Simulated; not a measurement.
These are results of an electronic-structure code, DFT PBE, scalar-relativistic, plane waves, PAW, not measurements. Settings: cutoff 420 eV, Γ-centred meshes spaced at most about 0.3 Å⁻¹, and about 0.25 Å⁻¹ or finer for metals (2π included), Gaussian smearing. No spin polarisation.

Each guess is relaxed in cell and atoms at zero pressure, on a coarse mesh first where it starts far from rest and then on a converged one. The steps can't lower the symmetry of the start, but it can rise. Energies are static (0 K, no zero-point motion).

Two unrelaxed guesses for MoF:

Guess 1. (collinear spin from parallel moments)

```
CELL_PARAMETERS angstrom
0.00000 3.15579 3.15579
3.15579 0.00000 3.15579
3.15579 3.15579 0.00000
ATOMIC_POSITIONS crystal
Mo 0.00000 0.00000 0.00000
Mo 0.25000 0.25000 0.25000
F 0.50000 0.50000 0.50000
F 0.75000 0.75000 0.75000
```

Guess 2. (collinear spin from parallel moments)

```
CELL_PARAMETERS angstrom
3.59251 0.00000 0.00000
0.00000 3.59251 0.00000
0.00000 0.00000 2.38002
ATOMIC_POSITIONS crystal
Mo 0.00000 0.00000 0.00000
F 0.50000 0.50000 0.50000
```

Question: Do they relax into the same structure? If not, which is lower?

Answer: No. Guess 1 ends lower, by 281 meV/atom. Guess 1: Fd-3m at 15.7 Å³/atom → Fd-3m at 12.7 Å³/atom; Guess 2: P4/mmm at 15.4 Å³/atom → P4/mmm at 13.0 Å³/atom. Counting F atoms around Mo (those within 1.25 times the shortest such distance or 1.15 times the sum of covalent radii, 1.27 where that leaves under three; a plus sign parts nearer from farther groups; the shortest distance is added where it exceeds 1.18 times the sum of covalent radii), the end of guess 1 has Mo 4+6 from 2.5 Å and the end of guess 2 has Mo 8 from 2.6 Å. End of guess 1. Conventional cell: a = 5.872 Å. Around Mo lie 4 F at 2.54 Å, 4 Mo at 2.54 Å and 6 F at 2.94 Å; around F lie 4 F at 2.54 Å, 4 Mo at 2.54 Å and 6 Mo at 2.94 Å. End of guess 2. Conventional cell: a = 3.263 Å, c = 2.436 Å. Around Mo lie 2 Mo at 2.44 Å and 8 F at 2.61 Å; around F lie 2 F at 2.44 Å and 8 Mo at 2.61 Å.

Ends held by symmetry can be saddle points. Neither end is the lowest form computed: that has space group P-6m2 (No. 187) and lies 0.38 eV/atom below the better end. In P4/mmm an odd number of electrons in the primitive cell allows no gap without spin; a larger cell or a magnetic state could open one. Some structure types and database cells were kept out of the candidates from the start, so a known form may be missing.
